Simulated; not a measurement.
This input for LaBi in the WC-type structure was spoiled on purpose:

```yaml
crystal:
  lattice:
    - [4.566863678715, -2.886756179584e-11, 0.0]
    - [-2.283431839332, 3.955019961402, 0.0]
    - [0.0, 0.0, 4.1988246366]
  atoms:
    - { symbol: La, position: [-2.775557561563e-17, 0.0, 0.0] }
    - { symbol: Bi, position: [0.6666666666667, 0.3333333333333, 0.5] }
basis:
  ecutwfc: 420
  ecutrho_ratio: 4
kpoints:
  mp_grid: { grid: [0, 8, 8] }
hamiltonian:
  xc: pbe
scf:
  occupations: { method: gaussian, width: 0.05 }
  max_iter: 100
output:
  forces: true
  stress: true
```

Launched as:
```sh
dft run input.yaml --threads 2 --pin off --max-ram 2662MiB --backend cpu --events-out ev --progress --plain --runs-dir out
```

**Question.** What is wrong with it?

**Answer.** A k-mesh with a zero. Against the sound input: kpoints.mp_grid.grid: [8, 8, 8] → [0, 8, 8] (the cap on iterations is only a precaution).

What the program printed:

```
Error: invalid value for `kpoints.mp_grid.grid`: each dimension must be in 1..=255
```

The input was refused before any iteration. It ran for 0.05 s on 2 threads of Arm Neoverse V2, on a shared host, peak memory 0.082 GiB. The run before the change (PBE, 420 eV, 8×8×8 mesh) gave:

| run | P (GPa) | gap on the mesh (eV) | cell moment (μB) | largest force component (eV/Å) |
| --- | --- | --- | --- | --- |
| sound | 0.0 | 0.02 | – | 0.000 |

This is a trial structure: such lanthanide and actinide compounds mostly take the rock-salt structure.
